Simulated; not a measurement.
All numbers below come from DFT PBE, scalar-relativistic, plane waves, PAW. All cells share a 420 eV cutoff and Γ-centred k meshes spaced at most about 0.3 Å⁻¹ (about 0.25 or finer for metals, 2π included). No spin polarisation.

These are static total energies at zero pressure.

Two relaxed structures of Li4GeN2:

A.

```xyz
7
Lattice="-1.6932 5.0069 2.4543 1.6932 -5.0069 2.4543 1.6932 5.0069 -2.4543" Properties=species:S:1:pos:R:3 pbc="T T T"
Li    1.6932    1.4201    1.1382
Li    0.0000    6.9997    1.2979
Li    1.6932   -1.4201    1.1382
Li    0.0000    3.0141    1.2979
Ge    0.0000    0.0000    3.9329
N     1.6932   -3.4026    2.4106
N     1.6932    3.4026    2.4106
```

B.

```xyz
7
Lattice="-2.6877 4.0641 2.3833 2.6877 -4.0641 2.3833 2.6877 4.0641 -2.3833" Properties=species:S:1:pos:R:3 pbc="T T T"
Li    1.4379    5.5460   -0.3412
Li    1.2498   -1.4819    2.0421
Li    1.2498    1.4819    2.0421
Li    1.4379    2.5821   -0.3412
Ge    0.0000    0.0000    4.3067
N     0.0000    6.5586    0.5073
N     0.0000    1.5695    0.5073
```

**Question.** Which would you expect to be lower, and how large is the difference?

**Answer.** A is lower, by 41 meV/atom. A has space group Imm2 (No. 44), 11.9 Å³/atom and no gap on its mesh; B has space group Imm2 (No. 44), 14.9 Å³/atom and a gap of 1.06 eV. Counting Ge or Li atoms around N (for each partner element, those within 1.25 times its shortest distance or 1.15 times the sum of covalent radii, where it is the nearest in units of that sum or under 1.3; a plus sign parts groups by distance over the sum of covalent radii), A has N 6+1 and B has N 5. The denser one is the lower, and pressure would at first widen the difference. In A, Li on its first site has 2 N at 2.07 Å, 3 Li at 2.33–2.36 Å and 1 N at 2.36 Å; Ge has 2 N at 1.86 Å and 4 Li at 2.62 Å; around N lie 1 Ge at 1.86 Å, 1 Li at 1.95 Å, 4 Li at 2.06–2.07 Å and 1 Li at 2.36 Å; 1 more site not described. In B, Li has 2 N at 1.95–1.98 Å; Ge is surrounded by 2 N at 1.84 Å; N is surrounded by 1 Ge at 1.84 Å and 4 Li at 1.95–1.98 Å. Both come from invented guesses. The lowest form computed isn't among them: it has space group Cm (No. 8), 11.9 Å³/atom and lies 6 meV/atom below the best shown.

Kohn–Sham gaps at this level usually fall short of measured ones. Cells relaxed within their symmetry can be saddle points. Some candidate types were left out of the draw beforehand, so a known form may be missing.
